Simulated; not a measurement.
SiS2 built on the 3R-MoS2 prototype, relaxed with r2SCAN+rVV10. The symmetry is R3m (No. 160, trigonal); a = 3.227 Å, c = 18.030 Å in the conventional setting, 18.06 Å³ an atom. Si has 6 S at 2.36 Å; S has 3 Si at 2.36 Å.

The axes x, y and z are those of this cell:
```
CELL_PARAMETERS angstrom
1.61326 0.93142 6.00994
-1.61326 0.93142 6.00994
0.00000 -1.86284 6.00994
ATOMIC_POSITIONS crystal
Si 0.00000 0.00000 0.00000
S 0.41364 0.41364 0.41364
S 0.25303 0.25303 0.25303
```

Unstrained: With r2SCAN the valence top lies at T and the conduction bottom at k = (0.203, 0.203, -0.312), 0.348 eV higher; the smallest vertical gap, at k = (0.200, 0.200, -0.300), is 1.338 eV. The HSE06 gap is indirect, 0.774 eV (T to k = (0.203, 0.203, -0.312)), below the direct gap of 1.853 eV at k = (1/6, 1/6, -1/3). Meshes: r2SCAN 10×10×10, HSE06 6×6×6. Strains are changes of length per length. After each strain the atoms were relaxed again with r2SCAN+rVV10 within the symmetry that the strain leaves, so tilts or polar shifts that break it weren't tested; points keep the names that they have in the unstrained zone. No spin polarisation and no zero-point or thermal motion; the cell was built from a prototype and may be hypothetical.

(1) Estimate what isotropic +4.37 % on every length does to the gap.

## Answers

(1) r2SCAN: the gap goes from 0.348 to 0.492 eV (+0.144 eV); the edges go from T → (0.203, 0.203, -0.312) to T → (0.193, 0.193, -0.315).

Where an edge lies off the special points, it is a point of the mesh or the k point where a search put PBE's edge or least direct gap, reused for the other functionals, whose own edges may lie a little apart.

Coordinates of k points refer to the reciprocal vectors of the primitive cell of the runs.

Wall times with 3 atoms in the input: r2SCAN single point (2 runs), 16 to 23 s each on 2 to 4 threads; HSE06 single point, 3.9 min on 2 threads. They ran on Arm Neoverse N1 (where recorded). Launch command of the longest: `dft run input.yaml --threads 2 --pin off --max-ram 2211MiB --backend cpu --events-out ev --progress --plain --runs-dir out`. Each time covers all that its run computed. Some hosts were shared, and the program was a development build.
